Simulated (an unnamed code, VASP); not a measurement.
**One calculation of MgGe2, two programs**

Contents of INCAR:

```
SYSTEM = MgGe2
PREC = Accurate
ENCUT = 600
EDIFF = 1E-7
ISMEAR = 0
SIGMA = 0.1
LREAL = .FALSE.
LASPH = .TRUE.
NELM = 100
ALGO = Normal
ISIF = 3
LWAVE = .FALSE.
LCHARG = .FALSE.
GGA = PE
IBRION = 2
NSW = 90
EDIFFG = -0.04
```

Contents of KPOINTS:

```
Automatic mesh
0
G
  4 4 4
  0 0 0
```

The input POSCAR:

```
MgGe2
1.0
    0.0000000000      3.7842387100      3.7842387100
    3.7842387100      0.0000000000      3.7842387100
    3.7842387100      3.7842387100      0.0000000000
Mg Ge
2 4
Direct
    0.2500000000      0.2500000000      0.2500000000
    0.0000000000      0.0000000000      0.0000000000
    0.6250000000      0.6250000000      0.6250000000
    0.1250000000      0.6250000000      0.6250000000
    0.6250000000      0.1250000000      0.6250000000
    0.6250000000      0.6250000000      0.1250000000
```

Input for the unnamed code:

```yaml
crystal:
  lattice:
    - [0.0, 3.78423871, 3.78423871]
    - [3.78423871, 0.0, 3.78423871]
    - [3.78423871, 3.78423871, 0.0]
  atoms:
    - { symbol: Mg, position: [0.25, 0.25, 0.25] }
    - { symbol: Mg, position: [0.0, 0.0, 0.0] }
    - { symbol: Ge, position: [0.625, 0.625, 0.625] }
    - { symbol: Ge, position: [0.125, 0.625, 0.625] }
    - { symbol: Ge, position: [0.625, 0.125, 0.625] }
    - { symbol: Ge, position: [0.625, 0.625, 0.125] }
basis:
  ecutwfc: 420
kpoints:
  mp_grid: { grid: [4, 4, 4] }
hamiltonian:
  xc: pbe
scf:
  occupations: { method: gaussian, width: 0.1 }
  lower_state_search: "off"
output:
  forces: true
  stress: true
  eigenvalues: true
relax:
  adjacent_minimum: "off"
  f_tol: 0.04
  max_steps: 70
  cell: { stress_tol: 0.4 }
```

Change from the starting cell: species swapped into the TmPt2 type (Fd-3m, No. 227).

Alike in both runs: task relaxation of cell and atoms; functional PBE; k mesh 4 × 4 × 4; occupations gaussian, width 0.1 eV; no spin polarisation.

|  | VASP | unnamed code |
| --- | --- | --- |
| version | VASP 6.6.1 | unnamed code |
| potentials or method | VASP PAW PBE potentials, release 64 (Mg, Ge_d) | scalar-relativistic, plane waves, PAW |
| plane-wave cutoff (eV) | 600 | 420 |
| valence electrons in the cell | 60 | 76 |

|  | VASP | unnamed code | unnamed code less VASP |
| --- | --- | --- | --- |
| gap on the k mesh at the Fermi level, each at its own relaxed structure (eV) | none | none | - |
| relaxed volume (Å³/atom) | 21.26 | 21.28 | +0.018 |
| relaxed cell length with the largest relative difference (Å) | 5.651 | 5.652 | +0.0016 |
| energy change over the relaxation (meV/atom) | -94 | -95 | -0.5 |

A gap of «none» marks a metal or a gap that the smearing closes. The two sets of potentials don't hold the same shells in valence.

Caveats: the volume moved by over 15 % (VASP).

How long it took:

- unnamed code: 7.8 s of wall time on 1 thread of an Intel Xeon Platinum 8488C (Sapphire Rapids), started by `dft run input.yaml --threads 1 --pin off --max-ram 2048MiB --backend cpu --events-out ev --progress --plain --runs-dir out`.

Each run was timed once on a shared host, so it is rough. The unnamed code's time covers its whole relaxation, of 4 steps. The unnamed code was a development build. These times show the scale of the cost.
